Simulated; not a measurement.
**Relaxing AsRu**

Theory: DFT PBE, scalar-relativistic, plane waves, PAW.

AsRu was placed on the rock salt structure type (Fm-3m, No. 225), with As in place of Na, Ru in place of Cl, at a guessed volume.

The final relaxation ran on this input, with the default PAW datasets:

```yaml
crystal:
  lattice:
    - [0.0, 2.5351963, 2.5351963]
    - [2.5351963, 0.0, 2.5351963]
    - [2.5351963, 2.5351963, 0.0]
  atoms:
    - { symbol: As, position: [0.0, 0.0, 0.0] }
    - { symbol: Ru, position: [0.5, 0.5, 0.5] }
basis:
  ecutwfc: 420
kpoints:
  mp_grid: { grid: [18, 18, 18] }
hamiltonian:
  xc: pbe
scf:
  occupations: { method: gaussian, width: 0.1 }
output:
  forces: true
  stress: true
  eigenvalues: true
relax:
  adjacent_minimum: "off"
  f_tol: 0.01
  max_steps: 80
  cell: { stress_tol: 0.05 }
```

Launched as:

```bash
dft run input.yaml --threads 1 --pin off --max-ram 2560MiB --backend cpu --events-out ev --progress --plain --runs-dir out
```

The run took 9.5 s on 1 thread of AMD EPYC 7R43 64-Core Processor (Zen 3), on a shared host, peak memory 0.47 GiB.

End of the output:

```
SCF converged after 6 iterations
Free energy (F): -10734.143570 eV
Harris-Foulkes:  -10734.143570 eV  (|F-HF|=0.00e0)
Internal energy: -10734.123783 eV  (E = F + TS)
E sigma→0 (E₀):  -10734.133676 eV
Entropy (-TS):   -0.019788 eV (-9.894 meV/atom)
Fermi energy:    16.979492 eV
--- Per-component energies (eV) ---
  E_band       = -289.874929
  E_kinetic    = 621.580271
  E_local      = -2904.827290  (includes V_loc(G=0)·N_el)
  E_nonlocal   = -322.060259
  E_hartree    = 1314.185403
  E_xc         = -269.483698
  E_vxc        = -318.220333  (∫ρ·V_xc dr)
  E_paw        = -5299.276107  (= ΣΔE_a)
  E_vpaw       = 5.282010  (= ΣTr[D̂ρ^β])
  E_aug_tail   = -0.000187  (compensation charges beyond the density's cutoff)
  E_ewald      = -3874.241917
  E_smearing   = -0.019788  (= −TS)
  E_closure    = 0.000000  (closes the sum)
  Σ components = -10734.143570   (vs F -10734.143570, Δ=0.00e0)
--- Forces (eV/Å), atoms counted from 1 ---
  atom   1  As     0.00000000     0.00000000     0.00000000
  atom   2  Ru     0.00000000     0.00000000     0.00000000
  max |Σ_I F_I| component: 5.16e-28 eV/Å
--- Stress (GPa, compression-positive) ---
        0.028227       0.000000       0.000000
        0.000000       0.028227       0.000000
        0.000000       0.000000       0.028227
  P = ⅓ Tr σ = 0.0282 GPa (0.282 kbar)
--- Relaxed structure (1 steps of the walk, 1 accepted, 1 SCFs on fresh bases) ---
  F+E_penalty+E_count = -10734.14357015 eV   max|allowed force component| = 2.635e-28 eV/Å   (the final SCF, on the basis selected at the relaxed cell)
  cell:  # Å, volume = 32.5885 Å³
    - [0.0, 2.5351963, 2.5351963]
    - [2.5351963, 0.0, 2.5351963]
    - [2.5351963, 2.5351963, 0.0]
  atoms:
    - { symbol: As, position: [0.0, 0.0, 0.0] }
    - { symbol: Ru, position: [0.500000, 0.500000, 0.500000] }
```

Absolute energies hang on the potentials; compare differences alone.

The result has space group Fm-3m (No. 225). As has 6 Ru at 2.54 Å; around Ru lie 6 As at 2.54 Å.

Against the elements it lies at 0.35 eV/atom. Formation energies are uncorrected and refer to the elements' standard structures at the same level.

For metals, differences of a few meV/atom aren't resolved.

A later test with randomly moved atoms lowered the energy by 414 meV/atom on a coarse mesh, so it isn't stable against such moves and is likely a saddle point held by symmetry.